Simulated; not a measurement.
**Cd₂S: start and end of a relaxation**

The guess for Cd₂S was proposed by analogy with related compounds (P-4m2, No. 115). Its size is a guess.

start.cif

```cif
data_structure
_symmetry_space_group_name_H-M 'P-4m2'
_symmetry_Int_Tables_number 115
_cell_length_a 4.1000
_cell_length_b 4.1000
_cell_length_c 8.7000
_cell_angle_alpha 90.000
_cell_angle_beta 90.000
_cell_angle_gamma 90.000
_cell_volume 146.25
loop_
_atom_site_label
_atom_site_type_symbol
_atom_site_symmetry_multiplicity
_atom_site_Wyckoff_symbol
_atom_site_fract_x
_atom_site_fract_y
_atom_site_fract_z
_atom_site_occupancy
Cd1 Cd 2 f 0.50000 0.50000 0.33500 1
Cd2 Cd 1 a 0.00000 0.00000 0.00000 1
Cd3 Cd 1 d 0.00000 0.00000 0.50000 1
S1 S 2 g 0.00000 0.50000 0.17000 1
```

All numbers below come from DFT PBE, scalar-relativistic, plane waves, PAW. Cutoff 420 eV, Gaussian smearing, Γ-centred meshes. Cell and atoms relax first on a coarse mesh, the cell is then made exact in the group found at 0.06 to 0.08 Å, and last on a converged mesh; the steps can't lower the symmetry of their start. No spin polarisation.

end.cif

```cif
data_structure
_symmetry_space_group_name_H-M 'P-4m2'
_symmetry_Int_Tables_number 115
_cell_length_a 4.1036
_cell_length_b 4.1036
_cell_length_c 9.1248
_cell_angle_alpha 90.000
_cell_angle_beta 90.000
_cell_angle_gamma 90.000
_cell_volume 153.65
loop_
_atom_site_label
_atom_site_type_symbol
_atom_site_symmetry_multiplicity
_atom_site_Wyckoff_symbol
_atom_site_fract_x
_atom_site_fract_y
_atom_site_fract_z
_atom_site_occupancy
Cd1 Cd 2 f 0.50000 0.50000 0.34691 1
Cd2 Cd 1 a 0.00000 0.00000 0.00000 1
Cd3 Cd 1 d 0.00000 0.00000 0.50000 1
S1 S 2 g 0.00000 0.50000 0.16941 1
```

The symmetry stays P-4m2 (No. 115). The volume per atom grows by 5.1 %, from 24.4 to 25.6 Å³. The shortest distance goes from 2.50 Å (Cd–S) to 2.57 Å (Cd–S).

```
Volume per atom                          : 25.61 Å³
Density                                  : 5.55 g/cm³
Formation energy                         : −0.31 eV/atom
Gap on the 8×8×4 mesh of the 6-atom cell : 0 eV (a metal)
```

Formation energies are uncorrected and refer to the elements' standard structures at the same level. It lies below the elements, which doesn't yet make it stable against other compounds or structures.

The last run used Gaussian smearing of 0.10 eV. The reference form of S is held partly by dispersion forces, which this level lacks. A later test with randomly moved atoms came back to the same energy, though modes that don't fit the test's cell weren't probed.

Of two of the runs behind this (PBE cell relaxation; inputs of 6 atoms), the shorter needed 17 s of wall time and the longer 80 s, on one thread of Intel Xeon 6975P-C (Granite Rapids). Launch command: `dft run input.yaml --threads 1 --pin off --max-ram 2560MiB --backend cpu --events-out ev --progress --plain --runs-dir out`. The hosts were shared, and the program was a development build.
